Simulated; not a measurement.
MgCdF₄ on the sites of the fluorite structure (relaxed group P4/mmm) was relaxed with 3 functionals in a plane-wave code, cell and atoms free, the symmetry of the start kept (meshes: PBE 6×6×6, r2SCAN 6×6×4, PBEsol 6×6×4). All values are calculated for a non-magnetic cell, which may be hypothetical.

The PBEsol result:
```
Mg F Cd
1.0
     3.63913    0.00000    0.00000
     0.00000    3.63913    0.00000
     0.00000    0.00000    5.24784
Mg F Cd
1 4 1
Direct
  0.00000 0.00000 0.00000
  0.00000 0.50000 0.76809
  0.00000 0.50000 0.23191
  0.50000 0.00000 0.23191
  0.50000 0.00000 0.76809
  0.50000 0.50000 0.50000
```

Space group P4/mmm (No. 123), tetragonal; conventional cell a = 3.639 Å, c = 5.248 Å, 11.58 Å³ an atom. Mg has 8 F at 2.19 Å; F has 2 Mg at 2.19 Å and 2 Cd at 2.30 Å; Cd has 8 F at 2.30 Å.

**Question.** How does the cell change with PBE?

**Answer.** a = 3.694 Å, c = 5.328 Å; the volume differs by +4.6 % from PBEsol's. Around Mg lie 8 F at 2.22 Å; around F lie 2 Mg at 2.22 Å and 2 Cd at 2.34 Å; around Cd lie 8 F at 2.34 Å.

**Question.** What lattice does r2SCAN give?

**Answer.** a = 3.634 Å, c = 5.248 Å; the volume differs by -0.3 % from PBEsol's. Around Mg lie 8 F at 2.19 Å; around F lie 2 Mg at 2.19 Å and 2 Cd at 2.30 Å; around Cd lie 8 F at 2.30 Å.

**Question.** Held at the r2SCAN cell, what mean stress does PBE find, and does its sign point to its own minimum?

**Answer.** Yes. PBE +5.31 GPa, and its relaxed volume is +4.9 % from r2SCAN's. Compression counts positive, so a positive stress asks for a larger cell.

Wall-clock times with 6 atoms in the input: PBE band structure, 4 s; PBEsol relaxation, 8.2 s; r2SCAN relaxation, 16 s; PBE relaxation, 17 s. They ran on 4 threads of Arm Neoverse V1. Launch command: `dft run input.yaml --threads 4 --pin off --max-ram 6451MiB --backend cpu --events-out ev --progress --plain --runs-dir out`. Each time covers all that its run computed. The hosts were shared, so the times are rough. The program was a development build.
